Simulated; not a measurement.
Input

```yaml
crystal:
  lattice:
    - [0.0, 3.5857489667, 3.5857489667]
    - [3.5857489667, 0.0, 3.5857489667]
    - [3.5857489667, 3.5857489667, 0.0]
  atoms:
    - { symbol: Bi, position: [0.125, 0.125, 0.125] }
    - { symbol: Bi, position: [0.875, 0.875, 0.875] }
hamiltonian:
  xc: pbesol
  pseudopotentials:
    kind: paw
    paw:
      Bi: "pseudopotentials/Bi.paw"
basis:
  ecutwfc: 420
  fft_grid_basis: typed
kpoints:
  mp_grid: { grid: [13, 13, 13], shift: [0, 0, 0] }
magnetization:
  spin_polarized: false
scf:
  occupations: { method: fermi_dirac, width: 0.1 }
```

Terminal output

```
Warning: the record states the generating functional pbe (its physics header spells it `PBE`), which answers neither for hamiltonian.xc's functional nor for the pbesol family's — results may be inconsistent (PPs are generated against a specific XC)
Engine: dft, aarch64-unknown-linux-gnu
Pseudopotentials: kind: paw
Pseudopotential: Bi, paw, valence charge 15, recommended cutoff 420 eV (normal) 
Functional definition: PBEsol
  exchange = pbesol_x
  correlation = pbesol_c
Crystal: 2 atoms, lattice volume = 92.208 Å³
Basis set: ecut = 420 eV, 1807 PW (Γ)
Bands: 19, of which v1, the nominal top of the filled ones, is band 15 counted from 1 (14 counted from 0)
Symmetry: 48 space group operations
Space group: Fd-3m (ITA 227), of the structure as read, at distance tolerance 4.5e-5 Å
k-points: 84 of 2197
Non-local potential: Bi, projectors of the file, l = 0: 2, l = 1: 2, l = 2: 2, l = 3: 2
PAW form: soft (Blöchl's): semilocal exchange-correlation on the pseudo side does not see the compensation charge
PAW frozen core: Bi, regenerated for the run's functional, and the local potential with it (the file was generated under x = pbe(κ = 0.804, μ = 0.2195149727645171), c = pbe(β = 0.06672455060314922))
PAW one-centre angular grid: Bi, 590 points (default); XC on 64 Gauss nodes
Initial density: superposition of atomic densities (neutral atoms: chi_scale 0, normalization atom), corrected by the library's trained network
Initial wavefunctions: pseudopotential atomic-orbital guess
Functional: x = pbesol(κ = 0.804, μ = 0.12345679012345678), c = pbesol(β = 0.046)
SCF iter   1: F=—  HF=-24483.475348 eV  |F-HF|=—  |Δ(HF+E_count)|=         —  Δρ=1.25e-3  dr2=9.28e-4  ethr=1.77e-3  ⟨swp⟩=6.0  Hψ=8329  notcnv=0
SCF iter   2: F=—  HF=-24483.475115 eV  |F-HF|=—  |Δ(HF+E_count)|=   2.33e-4  Δρ=7.65e-4  dr2=3.85e-4  ethr=3.09e-6  ⟨swp⟩=2.1  Hψ=3573  notcnv=0
SCF iter   3: F=—  HF=-24483.475331 eV  |F-HF|=—  |Δ(HF+E_count)|=   2.16e-4  Δρ=2.12e-4  dr2=4.30e-5  ethr=1.28e-6  ⟨swp⟩=2.0  Hψ=2877  notcnv=0
SCF iter   4: F=—  HF=-24483.475303 eV  |F-HF|=—  |Δ(HF+E_count)|=   2.79e-5  Δρ=1.11e-4  dr2=9.85e-6  ethr=1.43e-7  ⟨swp⟩=2.0  Hψ=2865  notcnv=0
SCF iter   5: F=—  HF=-24483.475301 eV  |F-HF|=—  |Δ(HF+E_count)|=   1.46e-6  Δρ=4.98e-5  dr2=2.46e-6  ethr=3.28e-8  ⟨swp⟩=2.8  Hψ=2918  notcnv=0
SCF iter   6: F=—  HF=-24483.475301 eV  |F-HF|=—  |Δ(HF+E_count)|=   3.51e-7  Δρ=1.26e-5  dr2=2.26e-7  ethr=8.20e-9  ⟨swp⟩=2.9  Hψ=2921  notcnv=0
SCF iter   7: F=-24483.475301 eV  HF=-24483.475301 eV  |F-HF|=1.21e-8  |Δ(HF+E_count)|=   1.84e-8  Δρ=1.83e-6  dr2=7.54e-9  ethr=3.33e-10  ⟨swp⟩=2.0  Hψ=3200  notcnv=0
SCF 1 converged in 7 iterations: F = -24483.475301 eV  dr2 = 7.54e-9
SCF converged after 7 iterations
Free energy (F): -24483.475301 eV
Harris-Foulkes:  -24483.475301 eV  (|F-HF|=1.21e-8)
Internal energy: -24483.443182 eV  (E = F + TS)
E sigma→0 (E₀):  -24483.459242 eV
Entropy (-TS):   -0.032118 eV (-16.059 meV/atom)
Fermi energy:    6.331375 eV
--- Per-component energies (eV) ---
  E_band       = -317.033044
  E_kinetic    = 604.970429
  E_local      = -3734.873429  (includes V_loc(G=0)·N_el)
  E_nonlocal   = 1122.469275
  E_hartree    = 1275.598477
  E_xc         = -299.535203
  E_vxc        = -286.923684  (∫ρ·V_xc dr)
  E_paw        = -21018.618034  (= ΣΔE_a)
  E_vpaw       = -573.869263  (= ΣTr[D̂ρ^β])
  E_aug_tail   = -0.000930  (compensation charges beyond the density's cutoff)
  E_ewald      = -2433.633271
  E_core_change = 0.179504  (= ΣΔE_core)
  E_smearing   = -0.032118  (= −TS)
  E_closure    = -0.000000  (closes the sum)
  Σ components = -24483.475301   (vs F -24483.475301, Δ=0.00e0)
```

The run behind this (2 atoms in its input) took 3.4 s (wall time) on 2 threads of Arm Neoverse V1. The host was shared, and the program was a development build.
